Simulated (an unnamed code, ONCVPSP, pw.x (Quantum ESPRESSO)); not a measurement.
## From atom to crystal: ONCV potential for P

ONCVPSP 4.0.1.1 (patched build) input, shortened (lines: element, Z, core and valence counts, functional; n l f; lmax; l rc ep ncon nbas qcut; lloc lpopt rc5 dvloc0; l nproj debl; icmod fcfact rcfact), PBE, scalar-relativistic:

```
  P 15.00    3    2        4      upf
    1    0    2.00
    2    0    2.00
    2    1    6.00
    3    0    2.00
    3    1    2.75
    1
    0    1.50    0.00    4    8    5.00
    1    1.70    0.00    3    6    5.30
    4    5    1.05    4.00
    0    3    3.80
    1    2    0.50
    0    0.00    0.00
```

Atomic tests: cutoffs needed: 10 Ha and 14 Ha (the cutoffs (Ha) at which the residual kinetic energy of the hardest occupied pseudo-wave falls to 1 and 0.1 mHa per electron); ghost test: no bound ghost flagged; GHOST(+) flagged for s at 305.6 eV; largest excitation error: +2.4 meV (all-electron minus pseudo) for 3s1 3p3, out of 4 test configurations.

Crystal test: sc P in pw.x 7.5, no spin, 13³ k-points, Fermi–Dirac smearing 0.01 Ry, cutoffs 35/140 Ry. The reference is all-electron LAPW (unnamed code) with the same functional, mesh and smearing; V0 and B0 come from Birch–Murnaghan fits to the pressures at five volumes. Errors are pseudo minus all-electron; Δ is the rms difference of the E(V) curves that follow from these fits, minima aligned, over ±6 % about the mean V0. Mesh and smearing are coarse, so the numbers serve the comparison and aren't converged zero-temperature values; the lattice is a test structure that the element need not adopt.

All-electron: a0 = 2.447 Å (V0 = 14.66 Å³/atom), B0 = 113.3 GPa.

Q: How far does the potential miss the all-electron equation of state?

A: mean pressure error (GPa): +4.96; a0 (Å): 2.483; a0 error (%): +1.45; B0 error (%): -12.6; Δ (meV/atom): 15.0. This is a poor potential for the solid.

```json
{"V (Å³/atom)": "13.890", "P all-electron (GPa)": "7.01", "P pseudo (GPa)": "12.78"}
{"V (Å³/atom)": "14.255", "P all-electron (GPa)": "3.42", "P pseudo (GPa)": "8.69"}
{"V (Å³/atom)": "14.621", "P all-electron (GPa)": "0.27", "P pseudo (GPa)": "5.15"}
{"V (Å³/atom)": "14.987", "P all-electron (GPa)": "-2.41", "P pseudo (GPa)": "2.16"}
{"V (Å³/atom)": "15.352", "P all-electron (GPa)": "-4.62", "P pseudo (GPa)": "-0.32"}
```

Q: At the middle volume, how do free energy and pressure move when the wave cutoff is lowered (ecutrho kept at four times it)?

A:

```tsv
cutoff (Ry)	shift of F (meV/atom)	shift of P (GPa)
16	+365.7	-14.55
21	+61.0	-3.61
28	+1.8	-0.12
```

The run at the middle volume (84 k-points, 6 iterations) took about 2.3 s on one core of a shared host (Neoverse-V2, 96 threads, 742 GiB, load 81).
